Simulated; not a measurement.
Relaxing an invented Mg₅Te₃ structure

These are results of DFT PBE, scalar-relativistic, plane waves, PAW, not measurements. Cutoff 420 eV, Gaussian smearing, Γ-centred meshes. Cell and atoms relax first on a coarse mesh, the cell is then made exact in the group found at 0.06 to 0.08 Å, and last on a converged mesh; the steps can't lower the symmetry of their start. No spin polarisation.

The guess for Mg₅Te₃ was proposed by analogy with related compounds (I4/mcm, No. 140). Its size is a guess.

```
Mg Te
1.0
    -3.62000    3.62000    6.87500
     3.62000   -3.62000    6.87500
     3.62000    3.62000   -6.87500
Mg Te
10 6
Direct
  0.00000 0.00000 0.00000
  0.50000 0.50000 0.00000
  0.32000 0.48000 0.50000
  0.18000 0.68000 0.16000
  0.82000 0.32000 0.84000
  0.68000 0.52000 0.50000
  0.02000 0.18000 0.50000
  0.98000 0.82000 0.50000
  0.48000 0.98000 0.16000
  0.52000 0.02000 0.84000
  0.36500 0.13500 0.50000
  0.63500 0.86500 0.50000
  0.86500 0.36500 0.23000
  0.13500 0.63500 0.77000
  0.75000 0.75000 0.00000
  0.25000 0.25000 0.00000
```

Energies over the elements count from the elements' standard structures at the same level, with no fitted energy shifts.

Task: Describe the relaxed structure.

Result: The symmetry stays I4/mcm (No. 140). The volume per atom grows by 11.7 %, from 22.5 to 25.2 Å³. The shortest distance goes from 2.76 Å (Te–Te) to 2.97 Å (Mg–Te). The ratio c/a of the conventional cell changes by a factor of 0.81. Conventional cell: a = 8.047 Å, c = 12.437 Å. Mg on a site of symmetry 4/m is surrounded by 6 Te at 2.98–3.11 Å and 8 Mg at 3.72 Å; Mg on a site of symmetry m is surrounded by 1 Te at 2.97 Å, 4 Mg at 3.10–3.31 Å, 4 Te at 3.23–3.29 Å and 2 Mg at 3.72 Å; around Te on a site of symmetry m2m lie 4 Mg at 2.97–2.98 Å and 4 Mg at 3.23 Å; Te on a site of symmetry 422 is surrounded by 10 Mg at 3.11–3.29 Å.

```
Mg Te
1.0
    -4.02327    4.02327    6.21830
     4.02327   -4.02327    6.21830
     4.02327    4.02327   -6.21830
Mg Te
10 6
Direct
  0.00000 0.00000 0.00000
  0.50000 0.50000 0.00000
  0.30277 0.52499 0.50000
  0.19723 0.69723 0.22222
  0.80277 0.30277 0.77778
  0.69723 0.47501 0.50000
  0.97501 0.19723 0.50000
  0.02499 0.80277 0.50000
  0.52499 0.02499 0.22222
  0.47501 0.97501 0.77778
  0.32872 0.17128 0.50000
  0.67128 0.82872 0.50000
  0.82872 0.32872 0.15745
  0.17128 0.67128 0.84255
  0.75000 0.75000 0.00000
  0.25000 0.25000 0.00000
```

Task: How does it come out in energy, and is it a metal?

Result: The energy over the elements is −0.46 eV/atom and the gap on the 6×6×6 mesh of the 16-atom cell is 0 eV (a metal).

The last run used Gaussian smearing of 0.10 eV. Spin–orbit coupling, which can matter for Te, is left out. The reference form of Te is held partly by dispersion forces, which this level lacks. A structure relaxed within its symmetry needn't be a true minimum. Another cell of the same search, in P2_1/m, lies 24 meV/atom lower, so this cell isn't the stable form at this level.

Cost: 3 of the runs behind this (PBE cell relaxation; inputs of 16 atoms) took 58 s to 3 min of wall time each, on 1 to 4 threads of Intel Xeon 6975P-C (Granite Rapids). Launch command of the longest: `dft run input.yaml --threads 1 --pin off --max-ram 2560MiB --backend cpu --events-out ev --progress --plain --runs-dir out`. The hosts were shared, and the program was a development build.
